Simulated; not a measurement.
## MgZnO₂ (ordering on wurtzite) under strain

MgZnO₂ as one 4-atom ordering (P3m1) on the wurtzite lattice, relaxed with r2SCAN in a PAW code. The symmetry is P3m1 (No. 156, trigonal); conventional cell a = 3.261 Å, c = 5.129 Å, 11.81 Å³ an atom. Mg is surrounded by 4 O at 1.96–1.98 Å; Zn is surrounded by 4 O at 1.98 Å; O is surrounded by 3 Zn at 1.98 Å and 1 Mg at 1.98 Å; O is surrounded by 3 Mg at 1.96 Å and 1 Zn at 1.98 Å.

The axes x, y and z are those of this cell:
```
CELL_PARAMETERS angstrom
3.26070 0.00000 0.00000
-1.63035 2.82385 0.00000
0.00000 0.00000 5.12914
ATOMIC_POSITIONS crystal
Mg 0.33333 0.66667 0.99129
Zn 0.66667 0.33333 0.49741
O 0.33333 0.66667 0.37801
O 0.66667 0.33333 0.88328
```

Unstrained: PBE gives a direct gap of 1.823 eV at Γ. r2SCAN gives a direct gap of 2.313 eV at Γ. HSE06 gives a direct gap of 3.537 eV at Γ. Meshes: PBE 12×12×6, r2SCAN 12×12×6, HSE06 6×6×4. Strains are changes of length per length. After each strain the atoms were relaxed again with r2SCAN within the symmetry that the strain leaves, so tilts or polar shifts that break it weren't tested; points keep the names that they have in the unstrained zone. These are computed values for a spin-unpolarised cell that may be hypothetical; none is a measurement.

Changes of the least gap in eV (an overlap counts as a negative gap):
```json
{"strain": "uniaxial +3.35 % along z", "volume change (%)": "+3.3", "space group": "P3m1", "PBE": "-0.112", "r2SCAN": "-0.115", "HSE06": "-0.150", "energy rise, r2SCAN (meV/atom)": "7.7"}
{"strain": "isotropic -5.53 % on every length", "volume change (%)": "-15.7", "space group": "P3m1", "PBE": "+0.416", "r2SCAN": "+0.433", "HSE06": "+0.547", "energy rise, r2SCAN (meV/atom)": "167.2"}
```

Uniaxial +3.35 % along z, other directions held. HSE06: the gap goes from 3.537 to 3.387 eV (-0.150 eV); with r2SCAN the top three valence levels at Γ, grouped 2+1 from the top over 258 meV, become 2+1 over 311 meV. Stress change with r2SCAN, compression positive: xx -2.96, yy -2.96, zz -6.25 GPa.

Isotropic -5.53 % on every length. HSE06: the gap goes from 3.537 to 4.084 eV (+0.547 eV); with r2SCAN the top three valence levels at Γ, grouped 2+1 from the top over 258 meV, become 2+1 over 446 meV. Stress change with r2SCAN, compression positive: xx +34.70, yy +34.70, zz +31.14 GPa. For HSE06, dE_g/d ln V = -3.2 eV over this step.

The meshes of the hybrids are coarse, so their gaps aren't converged to the digits shown.

The splittings at Γ are without spin-orbit coupling, which regroups them where it is of like size or larger.

Wall-clock times with 4 atoms in the input: PBE single point (2 runs), 3.1 to 3.5 s each on 4 threads; r2SCAN single point (3 runs), 6.2 to 16 s each on 2 to 4 threads; PBE band structure, 9.5 s on 2 threads; HSE06 single point (3 runs), 29 to 64 s each on 2 to 4 threads; r2SCAN relaxation, 39 s on 2 threads; PBE relaxation, 60 s on 2 threads. They ran on Arm Neoverse V1. Launch command of the longest: `dft run input.yaml --threads 2 --pin off --max-ram 2211MiB --backend cpu --events-out ev --progress --plain --runs-dir out`. Each time covers all that its run computed. The hosts were shared, so the times are rough. The program was a development build.
